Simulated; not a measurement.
**SrClBr in 2 structures**

2 cells of SrClBr were relaxed with r2SCAN in a plane-wave code. The cells were built from prototypes, so some may not be known phases; spin polarisation is off.

- Janus 1T monolayer: the sheet's in-plane cell has a = 4.494 Å, b = 4.494 Å (γ = 120.0°), and its outermost atoms lie 2.96 Å apart along the normal. Around Sr lie 3 Cl at 2.93 Å and 3 Br at 3.05 Å; around Cl lie 3 Sr at 2.93 Å; around Br lie 3 Sr at 3.05 Å.
- Janus 2H monolayer: the sheet's in-plane cell has a = 4.265 Å, b = 4.265 Å (γ = 120.0°), and its outermost atoms lie 3.45 Å apart along the normal. Sr is surrounded by 3 Cl at 2.94 Å and 3 Br at 3.08 Å; Cl is surrounded by 3 Sr at 2.94 Å; Br is surrounded by 3 Sr at 3.08 Å.

Energies are counted from the lowest cell, each relaxed with the functional named (k spacing about 0.3 1/Å); gaps are on the r2SCAN cells (d direct, i indirect).

| structure | a (Å) | thickness (Å) | E, r2SCAN (meV/atom) | E, PBEsol (meV/atom) | E, LDA (meV/atom) | E, PBE (meV/atom) | gap, PBE (eV) | gap, r2SCAN (eV) | gap, HSE06 (eV) | gap, PBE0 (eV) |
| --- | --- | --- | --- | --- | --- | --- | --- | --- | --- | --- |
| Janus 1T monolayer | 4.494 | 2.96 | 0 | 0 | 0 | 0 | 5.36 i (K–Γ (0.60) → Γ) | 6.13 i ((-0.135, 0.260, 0) → Γ) | 6.55 d (Γ) | 7.27 d (Γ) |
| Janus 2H monolayer | 4.265 | 3.45 | 142 | 126 | 123 | 133 | 4.68 i (K–Γ (0.50) → M) | 5.09 i (K–Γ (0.50) → M) | 5.85 i (K–Γ (0.50) → Γ) | 6.57 i (K–Γ (0.50) → Γ) |

Among these cells the lowest with r2SCAN is Janus 1T monolayer, 142 meV an atom below the next, Janus 2H monolayer. Other structures, not computed here, could lie lower. PBEsol, LDA, PBE agree on the lowest cell.

Against Janus 1T monolayer (HSE06 gap 6.55 eV): Janus 2H monolayer -0.70 eV at -9.9 % area.

The runs are scalar-relativistic, without spin-orbit coupling.

Where an edge lies off the special points, it is a point of the mesh or the k point where a search put PBE's edge or least direct gap, reused for the other functionals, whose own edges may lie a little apart.

Coordinates of k points refer to the reciprocal vectors of the primitive cell of the runs.

The meshes of the hybrids are coarse, so their gaps aren't converged to the digits shown.

For some runs the program warns that the potential is rough where the density is thin, which bears on empty states near the vacuum.

Time and hardware: 16 timed runs behind this (inputs of 3 atoms) took 2.9 to 99 s of wall time each (median 7.9 s), on 4 threads of AMD EPYC 9R45 (Zen 5) or Intel Xeon 6975P-C (Granite Rapids). Of these: PBE band structure (2 runs), 2.9 to 3.3 s each; LDA relaxation (2 runs), 4.2 to 5.7 s each; PBEsol relaxation (2 runs), 5.2 to 7.2 s each; PBE relaxation (2 runs), 8.7 to 9.3 s each; PBE0 single point (2 runs), 58 to 84 s each; HSE06 single point (2 runs), 58 to 99 s each. Launch command: `dft run input.yaml --threads 4 --pin off --max-ram 5529MiB --backend cpu --events-out ev --progress --plain --runs-dir out`. Each time covers all that its run computed. The hosts were shared with other jobs. The program was a development build.
